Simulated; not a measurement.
A set of 12 reactions (ligand exchange), with CCSD(T)/CBS values in kJ/mol:

| reaction | ΔE |
| --- | --- |
| `B[NH][Al]([CH3])[CH3]` + H₂Te → `[CH3][Al]([CH3])[TeH]` + `BN` | -48.0 |
| `C[Se][SiH2]S` + `N[SiH3]` → `[SiH3]N[SiH2]S` + `C[SeH]` | 2.6 |
| `[SiH3]OB(S)S` + `[OH][Ga]([OH])[Cl]` → `[OH][Ga]([Cl])[O][SiH3]` + `OB(S)S` | -8.8 |
| `CBOC(C)=O` + `BS` → `BSBC` + `CC(=O)O` | 42.7 |
| `CC#CC[SiH3]` + NH₃ → `N[SiH3]` + `CC#CC` | -45.0 |
| `C=C([SiH3])C[SiH3]` + `[SiH3][NH][GeH3]` → `[SiH3][N]([SiH3])[GeH3]` + `C=C(C)[SiH3]` | -66.5 |
| `N[SiH]([SiH3])BF` + H–F → `FBF` + `N[SiH2][SiH3]` | -184.7 |
| `CO[SiH](F)[SeH]` + `O[SiH3]` → `F[SiH]([SeH])O[SiH3]` + CH₃OH | -18.8 |
| `[SiH3][O][SnH3]` + `O[SiH2][SiH3]` → `[SiH3][SiH2][O][SnH3]` + `O[SiH3]` | -3.3 |
| `[CH3][AlH][O][SiH2]C` + HI → `[CH3][AlH][I]` + `C[SiH2]O` | 1.7 |
| `[OH][AlH][SiH2][SeH]` + HCl → `Cl[SiH2][SeH]` + `[OH][AlH2]` | -81.4 |
| `C=C(Cl)[SiH2]S` + `O[SiH](F)F` → `F[SiH](F)O[SiH2]S` + `C=CCl` | -105.7 |

Calculated with an electronic-structure code (gas phase, PBE0-D4/def2-TZVP geometries, no zero-point term in ΔE). CCSD(T)/CBS adds triple-zeta CCSD(T) − MP2 to the extrapolated MP2 energy (def2 sets, frozen cores). This one scheme is used for every species. Functionals use def2-TZVPP. B3LYP here is the variant with VWN-RPA as its local correlation; programs differ in this. def2 core potentials past Kr. For Ga, Ge, I, Se, Sn, Te outer-core shells are correlated without core-valence functions, which leaves a few kJ/mol of doubt a bond. Scalar relativity is left out up to krypton. Each species was taken in one conformer, which may not be the lowest.

Problem. Give the mean, mean absolute and largest difference (level minus CCSD(T)/CBS, kJ/mol) for: r2SCAN-D4, PBE0-D4, B3LYP-D4, ωB97X-V, ωB97M-V, B2PLYP, PBE, r2SCAN, HF/def2-TZVPP, MP2/def2-TZVPP, SCS-MP2/def2-TZVPP, HF/def2-QZVPP, HF/CBS(def2), MP2/CBS(def2). (An estimate is asked.)

Solution. The program gave:
```json
{"level": "r2SCAN-D4", "mean": "0.6", "mean absolute": "2.0", "largest": "-5.4"}
{"level": "PBE0-D4", "mean": "1.9", "mean absolute": "4.9", "largest": "10.6"}
{"level": "B3LYP-D4", "mean": "1.1", "mean absolute": "3.1", "largest": "10.4"}
{"level": "ωB97X-V", "mean": "0.3", "mean absolute": "2.6", "largest": "6.1"}
{"level": "ωB97M-V", "mean": "-0.2", "mean absolute": "3.4", "largest": "-8.9"}
{"level": "B2PLYP", "mean": "-1.1", "mean absolute": "4.4", "largest": "-12.8"}
{"level": "PBE", "mean": "3.6", "mean absolute": "6.5", "largest": "13.6"}
{"level": "r2SCAN", "mean": "0.2", "mean absolute": "2.1", "largest": "-6.8"}
{"level": "HF/def2-TZVPP", "mean": "-8.8", "mean absolute": "12.2", "largest": "-33.3"}
{"level": "MP2/def2-TZVPP", "mean": "-1.5", "mean absolute": "2.3", "largest": "-9.0"}
{"level": "SCS-MP2/def2-TZVPP", "mean": "-2.1", "mean absolute": "4.3", "largest": "-12.6"}
{"level": "HF/def2-QZVPP", "mean": "-9.0", "mean absolute": "13.3", "largest": "-33.9"}
{"level": "HF/CBS(def2)", "mean": "-9.1", "mean absolute": "13.4", "largest": "-34.0"}
{"level": "MP2/CBS(def2)", "mean": "-2.2", "mean absolute": "3.9", "largest": "-11.4"}
```

The largest T1 diagnostic in the set is 0.015, for `BS` (customary mark 0.02).

CCSD(T)/CBS is a level of theory with its own doubt, and the functionals carry their triple-zeta basis error, so these figures describe this set and don't rank the functionals.

Wall times of runs on species here (2 to 15 atoms): PBE0-D4/def2-TZVPP single point (46 runs), 0.15 to 7.5 s each on 2 to 4 threads; B3LYP-D4/def2-TZVPP single point (46 runs), 0.25 to 11 s each on 2 to 4 threads; wB97X-V/def2-TZVPP single point (46 runs), 0.4 to 16 s each on 2 to 4 threads; CCSD(T)/def2-QZVPP single point (15 runs), 0.75 to 87 s each on 2 to 4 threads, plus one NVIDIA H100 GPU for 3 of the runs; PBE0-D4/def2-TZVP relaxation (46 runs), 0.65 s to 2.9 min each on 2 to 4 threads, plus one NVIDIA H100 GPU for 2 of the runs; PBE0-D4/def2-TZVP vibrational analysis (35 runs), 1.2 s to 4.7 min each on 2 to 4 threads. They ran on various AMD EPYC, Arm Neoverse and Intel Xeon processors (where recorded). Some hosts and some GPUs were shared, so the times are rough. The program was a development build.
